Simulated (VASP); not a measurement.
# Mg2Si in VASP: further runs

The runs below take Mg2Si through work function, with PBEsol.

Program: VASP 6.6.1. These are calculated values, not measurements. Logs are shortened: lines on timing, memory, paths and dates and some standing lists are left out, and cuts for length are marked.

**1. The slab as given**

The cell holds a slab with vacuum, 15 atoms: a = 4.472 Å, b = 4.472 Å, c = 30.431 Å, α = 90.00°, β = 90.00°, γ = 120.00°.

The cell was built by a generator and needn't be a form met in nature.

**2. Work function, PBEsol**

INCAR reads:

```
SYSTEM = Mg2Si
ALGO = Fast
DIPOL = 0.5 0.5 0.500
EDIFF = 1E-7
ENCUT = 520
GGA = PS
IDIPOL = 3
ISIF = 2
ISMEAR = 0
KPAR = 4
LASPH = .TRUE.
LCHARG = .TRUE.
LDIPOL = .TRUE.
LREAL = .FALSE.
LVACPOTAV = .TRUE.
LVHAR = .TRUE.
LWAVE = .FALSE.
NELM = 100
PREC = Accurate
SIGMA = 0.03
```

KPOINTS reads:

```
k-points
0
G
  7 7 1
  0 0 0
```

POSCAR reads:

```
Mg2Si                                   
1.0
    4.4718705400      0.0000000000      0.0000000000
   -2.2359353200      3.8727534900      0.0000000000
    0.0000000000      0.0000000000     30.4306792200
  Mg              Si            
    10     5
Direct
     0.0000000000000000    0.0000000000000000    0.2360704614507790
     0.3333330000000032    0.6666669999999968    0.2906803231507612
     0.6666669999999968    0.3333330000000032    0.3495275952117484
     0.0000000000000000    0.0000000000000000    0.4099996033327346
     0.3333330000000032    0.6666669999999968    0.4700323718136352
     0.6666669999999968    0.3333330000000032    0.5299643481863633
     0.0000000000000000    0.0000000000000000    0.5900003966672654
     0.3333330000000032    0.6666669999999968    0.6504724047882516
     0.6666669999999968    0.3333330000000032    0.7093196768492387
     0.0000000000000000    1.0000000000000000    0.7639295385492212
     0.6666669999999968    0.3333330000000032    0.2581350121343338
     0.3333330000000032    0.6666669999999968    0.3801082770440553
     0.0000000000000000    0.0000000000000000    0.5000000000000000
     0.6666669999999968    0.3333330000000032    0.6198917229559450
     0.3333330000000032    0.6666669999999968    0.7418616978656709
```

Potentials or basis: VASP PAW PBE potentials, release 64 (Mg, Si).

Started as:

```console
$ cat potpaw_PBE.64/Mg/POTCAR potpaw_PBE.64/Si/POTCAR > POTCAR
$ mpirun -np 4 vasp_std > vasp.out
```

OUTCAR:

```text
SYSTEM = Mg2Si
   EDIFF = 1E-7
   ENCUT = 520
   GGA = PS
   ISIF = 2
   ISMEAR = 0
   LASPH = .TRUE.
   LREAL = .FALSE.
   NELM = 100
   PREC = Accurate

 ion  position               nearest neighbor table
   1  0.000  0.000  0.236-  11 2.67  11 2.67  11 2.67   2 3.07   2 3.07   2 3.07
   2  0.333  0.667  0.291-  12 2.72  11 2.77  11 2.77  11 2.77   1 3.07   1 3.07   1 3.07   3 3.14
                             3 3.14   3 3.14
   3  0.667  0.333  0.350-  12 2.74  12 2.74  12 2.74  11 2.78   2 3.14   2 3.14   2 3.14   4 3.17
                             4 3.17   4 3.17
   4  0.000  0.000  0.410-  12 2.74  12 2.74  12 2.74  13 2.74   5 3.16   5 3.16   5 3.16   3 3.17
                             3 3.17   3 3.17
   5  0.333  0.667  0.470-  12 2.74  13 2.74  13 2.74  13 2.74   6 3.16   6 3.16   6 3.16   4 3.16
                             4 3.16   4 3.16
   6  0.667  0.333  0.530-  14 2.74  13 2.74  13 2.74  13 2.74   5 3.16   5 3.16   5 3.16   7 3.16
                             7 3.16   7 3.16
   7  0.000  0.000  0.590-  14 2.74  14 2.74  14 2.74  13 2.74   6 3.16   6 3.16   6 3.16   8 3.17
                             8 3.17   8 3.17
   8  0.333  0.667  0.650-  14 2.74  14 2.74  14 2.74  15 2.78   9 3.14   9 3.14   9 3.14   7 3.17
                             7 3.17   7 3.17
   9  0.667  0.333  0.709-  14 2.72  15 2.77  15 2.77  15 2.77  10 3.07  10 3.07  10 3.07   8 3.14
                             8 3.14   8 3.14
  10  0.000  0.000  0.764-  15 2.67  15 2.67  15 2.67   9 3.07   9 3.07   9 3.07
  11  0.667  0.333  0.258-   1 2.67   1 2.67   1 2.67   2 2.77   2 2.77   2 2.77   3 2.78
  12  0.333  0.667  0.380-   2 2.72   5 2.74   4 2.74   4 2.74   4 2.74   3 2.74   3 2.74   3 2.74

  13  0.000  0.000  0.500-   6 2.74   6 2.74   6 2.74   5 2.74   5 2.74   5 2.74   4 2.74   7 2.74

  14  0.667  0.333  0.620-   9 2.72   6 2.74   7 2.74   7 2.74   7 2.74   8 2.74   8 2.74   8 2.74

  15  0.333  0.667  0.742-  10 2.67  10 2.67  10 2.67   9 2.77   9 2.77   9 2.77   8 2.78

  LATTYP: Found a hexagonal cell.
 ALAT       =     4.4718705400
 C/A-ratio  =     6.8049105956

  Lattice vectors:

 A1 = (   4.4718705400,   0.0000000000,   0.0000000000)
 A2 = (  -2.2359353200,   3.8727534900,   0.0000000000)
 A3 = (   0.0000000000,   0.0000000000,  30.4306792200)

Analysis of symmetry for initial positions (statically):
=====================================================================
 Subroutine PRICEL returns:
 Original cell was already a primitive cell.

 Routine SETGRP: Setting up the symmetry group for a
 hexagonal supercell.

 Subroutine GETGRP returns: Found 12 space group operations
 (whereof 12 operations were pure point group operations)
 out of a pool of 24 trial point group operations.

The static configuration has the point symmetry D_3d.

Analysis of symmetry for dynamics (positions and initial velocities):
=====================================================================
 Subroutine PRICEL returns:
 Original cell was already a primitive cell.

 Routine SETGRP: Setting up the symmetry group for a
 hexagonal supercell.

 Subroutine GETGRP returns: Found 12 space group operations
 (whereof 12 operations were pure point group operations)
 out of a pool of 24 trial point group operations.

The dynamic configuration has the point symmetry D_3d.

 Subroutine INISYM returns: Found 12 space group operations
 (whereof 12 operations are pure point group operations),
 and found     1 'primitive' translations

----------------------------------------------------------------------------------------

                                     Primitive cell

  volume of cell :     527.0123

  direct lattice vectors                    reciprocal lattice vectors
     4.471870540  0.000000000  0.000000000     0.223620069  0.129107110  0.000000000
    -2.235935320  3.872753490  0.000000000     0.000000000  0.258214214  0.000000000
     0.000000000  0.000000000 30.430679220     0.000000000  0.000000000  0.032861573

  length of vectors
     4.471870540  4.471870565 30.430679220     0.258214216  0.258214214  0.032861573

  position of ions in fractional coordinates (direct lattice)
     0.000000000  0.000000000  0.236070461
     0.333333000  0.666667000  0.290680323
     0.666667000  0.333333000  0.349527595
     0.000000000  0.000000000  0.409999603
     0.333333000  0.666667000  0.470032372
     0.666667000  0.333333000  0.529964348
     0.000000000  0.000000000  0.590000397
     0.333333000  0.666667000  0.650472405
[... 50 lines left out ...]
 Found      8 irreducible k-points:

 Following reciprocal coordinates:
            Coordinates               Weight
  0.000000  0.000000  0.000000      1.000000
  0.142857 -0.000000  0.000000      6.000000
  0.285714  0.000000  0.000000      6.000000
  0.428571 -0.000000  0.000000      6.000000
  0.142857  0.142857  0.000000      6.000000
  0.285714  0.142857  0.000000     12.000000
  0.428571  0.142857  0.000000      6.000000
  0.285714  0.285714  0.000000      6.000000
   k-points           NKPTS =      8   k-points in BZ     NKDIM =      8   number of bands    NBANDS=     28
   number of dos      NEDOS =    301   number of ions     NIONS =     15
   total plane-waves  NPLWV = 311040
   dimension x,y,z NGX =    36 NGY =   36 NGZ =  240
   dimension x,y,z NGXF=    72 NGYF=   72 NGZF=  480
   ions per type =              10   5
   NGX,Y,Z   is equivalent  to a cutoff of  13.38, 13.38, 13.11 a.u.
   NGXF,Y,Z  is equivalent  to a cutoff of  26.77, 26.77, 26.22 a.u.
 SYSTEM =  Mg2Si
   PREC   = accura    normal or accurate (medium, high low for compatibility)
   ISTART =      0    job   : 0-new  1-cont  2-samecut
   ICHARG =      2    charge: 1-file 2-atom 10-const
   ISPIN  =      1    spin polarized calculation?
   LNONCOLLINEAR =      F non collinear calculations
   LSORBIT =      F    spin-orbit coupling
   LASPH  =      T    aspherical Exc in radial PAW
   ENCUT  =  520.0 eV  38.22 Ry    6.18 a.u.   8.31  8.31 56.58*2*pi/ulx,y,z
   NELM   =    100;   NELMIN=  2; NELMDL= -5     # of ELM steps
   EDIFF  = 0.1E-06   stopping-criterion for ELM
   LREAL  =      F    real-space projection
   EDIFFG = 0.1E-05   stopping-criterion for IOM
   NSW    =      0    number of steps for IOM
   IBRION =     -1    ionic relax: 0-MD 1-quasi-New 2-CG
   NFREE  =      0    steps in history (QN), initial steepest desc. (CG)
   ISIF   =      2    stress and relaxation
   ISYM   =      2    0-nonsym 1-usesym 2-fastsym
   POTIM  = 0.5000    time-step for ionic-motion
   TEBEG  =    0.0;   TEEND  =   0.0 temperature during run
   PSTRESS=    0.0 pullay stress
   NELECT =      40.0000    total number of electrons
   NUPDOWN=      -1.0000    fix difference up-down
   EMIN   =  10.00;   EMAX   =-10.00  energy-range for DOS
   EFERMI =   0.00;   METHOD = LEGACY
   ISMEAR =     0;   SIGMA  =   0.03  broadening in eV -4-tet -1-fermi 0-gaus
   EFERMI_NEDOS =   21; number of points for ismear=-14 and -15
   IALGO  =     68    algorithm
   IMIX   =      4    mixing-type and parameters
     AMIX     =   0.40;   BMIX     =  1.00
     AMIX_MAG =   1.60;   BMIX_MAG =  1.00
  volume/ion in A,a.u.               =      35.13       237.10
  Fermi-wavevector in a.u.,A,eV,Ry     =   0.693140  1.309846  6.536833  0.480444
  Thomas-Fermi vector in A             =   1.775270
   LORBIT       =      0    0 simple, 1 ext, 2 COOP (PROOUT), +10 PAW based schemes
   GGA     = PS    functional components
   LHFCALC =     F    Hartree Fock is set to
   AEXX    =    0.0000 exact exchange contribution
   IVDW    =     0    specifies the selected vdW correction
   LEPSILON=     F    determine dielectric tensor
   LRPA    =     F    only Hartree local field effects (RPA)
 non-spin polarized calculation
 RMM-DIIS sequential band-by-band and
 Gauss-broadening in eV      SIGMA  =   0.03
  energy-cutoff  :      520.00
  volume of cell :      527.01
 maximum number of plane-waves:     14253
 NGX is ok and might be reduce to    36
   NGX = 17   NGY = 17   NGZ =113

 number of electron      39.9999999 magnetization

 dipolmoment           0.000000      0.000000      0.000621 electrons x Angstroem

 Free energy of the ion-electron system (eV)
  ---------------------------------------------------
  ext. energy  EPLUGINS =         0.00000000
  ---------------------------------------------------
  free energy    TOTEN  =       -46.89706283 eV

  energy without entropy =      -46.89706283  energy(sigma->0) =      -46.89706283

 E-fermi :   1.0206     XC(G=0):  -5.8405

 val. band max:        0.8541613566   @ k =   0.0000   0.0000   0.0000
 cond. band min:       1.2543628865   @ k =   0.4286  -0.0000   0.0000
 fundamental gap:      0.4002015300
 Fermi energy:         1.0205595971

 k-point     1 :       0.0000    0.0000    0.0000
  band No.  band energies     occupation
      1      -8.1781      2.00000
      2      -7.9688      2.00000
      3      -7.6387      2.00000
      4      -7.2476      2.00000
      5      -6.9194      2.00000
      6      -3.5927      2.00000
[... 237 lines left out ...]
     27       3.8322      0.00000
     28       4.4650      0.00000

------------------------ aborting loop because EDIFF is reached ----------------------------------------

  FORCE on cell =-STRESS in cart. coord.  units (eV):
  Direction    XX          YY          ZZ          XY          YZ          ZX
  --------------------------------------------------------------------------------------
  -------------------------------------------------------------------------------------
  Total       -1.0769337     -1.0769337     -0.0129317      0.0000000      0.0000000      0.0000000
  in kB       -3.2740013     -3.2740013     -0.0393140      0.0000000      0.0000000      0.0000000
  external PRESSURE =      -2.1957722 kB  Pullay stress =       0.0000000 kB

 VOLUME and BASIS-vectors are now :
 -----------------------------------------------------------------------------
  energy-cutoff  :      520.00
  volume of cell :      527.01
      direct lattice vectors                 reciprocal lattice vectors
     4.471870540  0.000000000  0.000000000     0.223620069  0.129107110  0.000000000
    -2.235935320  3.872753490  0.000000000     0.000000000  0.258214214  0.000000000
     0.000000000  0.000000000 30.430679220     0.000000000  0.000000000  0.032861573

 POSITION                                       TOTAL-FORCE (eV/Angst)
 -----------------------------------------------------------------------------------
      0.00000      0.00000      7.18378         0.000000     -0.000000      0.000131
     -0.00000      2.58184      8.84560        -0.000000      0.000000      0.003606
      2.23594      1.29092     10.63636        -0.000000      0.000000     -0.002241
      0.00000      0.00000     12.47657        -0.000000     -0.000000     -0.000753
     -0.00000      2.58184     14.30340        -0.000000     -0.000000      0.001042
      2.23594      1.29092     16.12718        -0.000000      0.000000     -0.001042
      0.00000      0.00000     17.95411        -0.000000      0.000000      0.000753
     -0.00000      2.58184     19.79432        -0.000000     -0.000000      0.002241
      2.23594      1.29092     21.58508         0.000000      0.000000     -0.003606
      0.00000      0.00000     23.24689        -0.000000      0.000000     -0.000131
      2.23594      1.29092      7.85522        -0.000000      0.000000     -0.003546
     -0.00000      2.58184     11.56695        -0.000000     -0.000000      0.002144
      0.00000      0.00000     15.21534        -0.000000      0.000000      0.000000
      2.23594      1.29092     18.86373         0.000000      0.000000     -0.002144
     -0.00000      2.58184     22.57536         0.000000     -0.000000      0.003546
 -----------------------------------------------------------------------------------
    total drift:                                0.000000     -0.000000      0.021207

  FREE ENERGIE OF THE ION-ELECTRON SYSTEM (eV)
  ---------------------------------------------------
  free  energy   TOTEN  =       -46.8970628275 eV

  energy  without entropy=      -46.8970628275  energy(sigma->0) =      -46.89706283

 vacuum level on the upper side and lower side of the slab         4.161         4.154
```

Wall time 3.7 min (4 MPI ranks of AMD EPYC 7R43 (Zen 3), shared host); peak memory 0.68 GiB.

Results:

* Free energy: -46.8971 eV
* Largest force: 0.004 eV/Å
* Band gap on the k mesh: 0.40 eV, indirect (least direct gap 1.13 eV)
* Ionisation potential of the upper face: 3.31 eV

Forces in eV/Å, atoms in the order of the input:
```
Mg   0.000  0.000  0.000
Mg   0.000  0.000  0.004
Mg   0.000  0.000 -0.002
Mg   0.000  0.000 -0.001
Mg   0.000  0.000  0.001
Mg   0.000  0.000 -0.001
Mg   0.000  0.000  0.001
Mg   0.000  0.000  0.002
Mg   0.000  0.000 -0.004
Mg   0.000  0.000  0.000
Si   0.000  0.000 -0.004
Si   0.000  0.000  0.002
Si   0.000  0.000  0.000
Si   0.000  0.000 -0.002
Si   0.000  0.000  0.004
```

Levels at points of the mesh, in eV from the valence-band top:
```tsv
k point	band 18	band 19	band 20	band 21	band 22	band 23
(0.00, 0.00, 0.00)	-0.17	0.00	0.00	1.40	1.45	1.62
```

Caveat: the PAW data sets were made with another functional, which shifts forces and pressure a little. PBEsol gaps usually lie below the measured ones, often by a third to a half.

**3. Work function, PBEsol**

INCAR reads:

```
PREC     = Accurate       # precision mode
ENCUT    = 520            # plane-wave cutoff, eV
EDIFF    = 1E-6           # SCF threshold, eV
ISMEAR   = 0              # smearing method
SIGMA    = 0.03           # smearing width, eV
LREAL    = False          # projectors in reciprocal space
LASPH    = True           # aspherical terms in the spheres
NELM     = 80             # most SCF steps
ALGO     = Normal         # electronic algorithm
ISIF     = 2              # what is computed and relaxed
LWAVE    = False          # write WAVECAR
LCHARG   = True           # write CHGCAR
LDIPOL   = True         
IDIPOL   = 3            
DIPOL    = 0.5 0.5 0.500
GGA      = PS             # functional
LVHAR    = True         
LVACPOTAV= True         
KPAR     = 4
```

KPOINTS reads:

```
Automatic mesh
0
Gamma
  7 7 1
```

POSCAR reads:

```
Mg2Si                                   
1.0
    4.4718705400      0.0000000000      0.0000000000
   -2.2359353200      3.8727534900      0.0000000000
    0.0000000000      0.0000000000     30.4306792200
  Mg              Si            
    10     5
Direct
     0.0000000000000000    0.0000000000000000    0.2357048950803870
     0.3333330000000032    0.6666669999999968    0.2904188833453289
     0.6666669999999968    0.3333330000000032    0.3492993990850142
     0.0000000000000000    0.0000000000000000    0.4099240472956301
     0.3333330000000032    0.6666669999999968    0.4699797467222175
     0.6666669999999968    0.3333330000000032    0.5300169732777810
     1.0000000000000000    1.0000000000000000    0.5900759527043699
     0.3333330000000032    0.6666669999999968    0.6507006009149856
     0.6666669999999968    0.3333330000000032    0.7095811166546712
     0.0000000000000000    0.0000000000000000    0.7642951049196131
     0.6666669999999968    0.3333330000000032    0.2578690472302838
     0.3333330000000032    0.6666669999999968    0.3799402981680017
     0.0000000000000000    0.0000000000000000    0.5000000000000000
     0.6666669999999968    0.3333330000000032    0.6200597018319983
     0.3333330000000032    0.6666669999999968    0.7421276627697209
```

Potentials or basis: VASP PAW PBE potentials, release 64 (Mg, Si).

Started as:

```console
$ cat potpaw_PBE.64/Mg/POTCAR potpaw_PBE.64/Si/POTCAR > POTCAR
$ mpirun -np 4 vasp_std > vasp.out
```

OUTCAR:

```text
PREC = Accurate
   ENCUT = 520
   EDIFF = 1E-6
   ISMEAR = 0
   LREAL = False
   LASPH = True
   NELM = 80
   ISIF = 2
   GGA = PS

 ion  position               nearest neighbor table
   1  0.000  0.000  0.236-  11 2.67  11 2.67  11 2.67   2 3.07   2 3.07   2 3.07
   2  0.333  0.667  0.290-  12 2.72  11 2.77  11 2.77  11 2.77   1 3.07   1 3.07   1 3.07   3 3.14
                             3 3.14   3 3.14
   3  0.667  0.333  0.349-  12 2.75  12 2.75  12 2.75  11 2.78   2 3.14   2 3.14   2 3.14   4 3.17
                             4 3.17   4 3.17
   4  0.000  0.000  0.410-  12 2.74  12 2.74  12 2.74  13 2.74   5 3.16   5 3.16   5 3.16   3 3.17
                             3 3.17   3 3.17
   5  0.333  0.667  0.470-  13 2.74  13 2.74  13 2.74  12 2.74   6 3.16   6 3.16   6 3.16   4 3.16
                             4 3.16   4 3.16
[... 488 lines left out ...]

 POSITION                                       TOTAL-FORCE (eV/Angst)
 -----------------------------------------------------------------------------------
      0.00000      0.00000      7.17266        -0.000000      0.000000      0.008447
     -0.00000      2.58184      8.83764         0.000000      0.000000      0.007053
      2.23594      1.29092     10.62942        -0.000000      0.000000      0.004993
      0.00000      0.00000     12.47427         0.000000      0.000000     -0.006520
     -0.00000      2.58184     14.30180         0.000000     -0.000000     -0.000515
      2.23594      1.29092     16.12878         0.000000      0.000000      0.000515
      0.00000      0.00000     17.95641         0.000000      0.000000      0.006520
     -0.00000      2.58184     19.80126         0.000000     -0.000000     -0.004993
      2.23594      1.29092     21.59304         0.000000      0.000000     -0.007053
      0.00000      0.00000     23.25802         0.000000     -0.000000     -0.008447
      2.23594      1.29092      7.84713         0.000000      0.000000     -0.003759
     -0.00000      2.58184     11.56184        -0.000000      0.000000      0.005010
      0.00000      0.00000     15.21534         0.000000      0.000000     -0.000000
      2.23594      1.29092     18.86884        -0.000000      0.000000     -0.005010
     -0.00000      2.58184     22.58345        -0.000000      0.000000      0.003759
 -----------------------------------------------------------------------------------
    total drift:                                0.000000     -0.000000      0.021184

  FREE ENERGIE OF THE ION-ELECTRON SYSTEM (eV)
  ---------------------------------------------------
  free  energy   TOTEN  =       -46.8968818551 eV

  energy  without entropy=      -46.8968818551  energy(sigma->0) =      -46.89688186

 vacuum level on the upper side and lower side of the slab         4.157         4.150
```

stdout:

```text
POSCAR found type information on POSCAR MgSi
 POSCAR found :  2 types and      15 ions
 scaLAPACK will be used
 -----------------------------------------------------------------------------
[... 23 lines left out ...]
|     Did not find any points to average over, which means that no vacuum     |
|     field-free region was found. Please increase the size of  your cell     |
|     in the dimension of the dipole correction to obtain accurate            |
|     workfunction values.                                                    |
|                                                                             |
 -----------------------------------------------------------------------------
```

Run time: 2.3 min. Hardware: 4 MPI ranks of Intel Xeon Platinum 8488C (Sapphire Rapids), shared host; peak memory 0.7 GiB.

Results:

```yaml
Free_energy: -46.8969 eV
Largest_force: 0.008 eV/Å
Band_gap_on_the_k_mesh: 0.40 eV, indirect (least direct gap 1.13 eV)
Ionisation_potential_of_the_upper_face: 3.30 eV
```

Forces on the atoms (eV/Å):
```
Mg   0.000  0.000  0.008
Mg   0.000  0.000  0.007
Mg   0.000  0.000  0.005
Mg   0.000  0.000 -0.007
Mg   0.000  0.000 -0.001
Mg   0.000  0.000  0.001
Mg   0.000  0.000  0.007
Mg   0.000  0.000 -0.005
Mg   0.000  0.000 -0.007
Mg   0.000  0.000 -0.008
Si   0.000  0.000 -0.004
Si   0.000  0.000  0.005
Si   0.000  0.000  0.000
Si   0.000  0.000 -0.005
Si   0.000  0.000  0.004
```

Caveat: the PAW data sets were made with another functional, which shifts forces and pressure a little.
